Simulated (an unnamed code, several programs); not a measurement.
KAgF2, ordered on the rocksalt lattice (R-3m) with 4 atoms a cell, relaxed with r2SCAN in the unnamed code (plane waves, PAW): the symmetry is R-3m (No. 166, trigonal); conventional cell a = 3.651 Å, c = 17.195 Å, 16.54 Å³ an atom. K has 6 F at 2.61 Å; Ag has 6 F at 2.49 Å; F has 3 Ag at 2.49 Å and 3 K at 2.61 Å. The cell was then scaled with its shape and fractional coordinates held, which makes it stiffer than a relaxed compression. The calculation is spin-unpolarised, and the structure need not be a phase that has been made.

| V (Å³/atom) | E (meV/atom) |
| --- | --- |
| 15.551 | 11.31 |
| 16.047 | 2.71 |
| 16.544 | 0.00 |
| 17.536 | 8.46 |

Question: Pass a cubic E = c₀ + c₁u + c₂u² + c₃u³, with u = V − 16.419 Å³, through these points.

Answer: c₀ = 0.18, c₁ = -2.714, c₂ = 10.520, c₃ = -1.2999 (meV and Å³).

Question: Where is the minimum, and what bulk modulus follows?

Answer: dE/du = 0 at u = +0.132, so V₀ = 16.55 Å³. B = V₀ d²E/dV² = 16.55 × (2c₂ + 6c₃u) = 16.55 × 20.009 = 331 meV/Å³, and 1 meV/Å³ is 0.16022 GPa: 53 GPa. A third-order Birch-Murnaghan fit to all five points gives 16.56 Å³ and 52 GPa.

Question: Predict the energy and the pressure at the withheld volume, 17.040 Å³.

Answer: With u = +0.621: E ≈ 2.24 meV and P = −dE/dV ≈ -1.42 GPa. The run gives 2.19 meV and, from its stress, -1.41 GPa.

Run times: 5 of the runs behind this (r2SCAN single point; inputs of 4 atoms) took 3.8 to 4.2 s of wall time each (median 4 s), on 2 threads of Arm Neoverse V2. Launch command: `dft run input.yaml --threads 2 --pin off --max-ram 2764MiB --backend cpu --events-out ev --progress --plain --runs-dir out`. The hosts were shared with other jobs. The unnamed code was a development build.
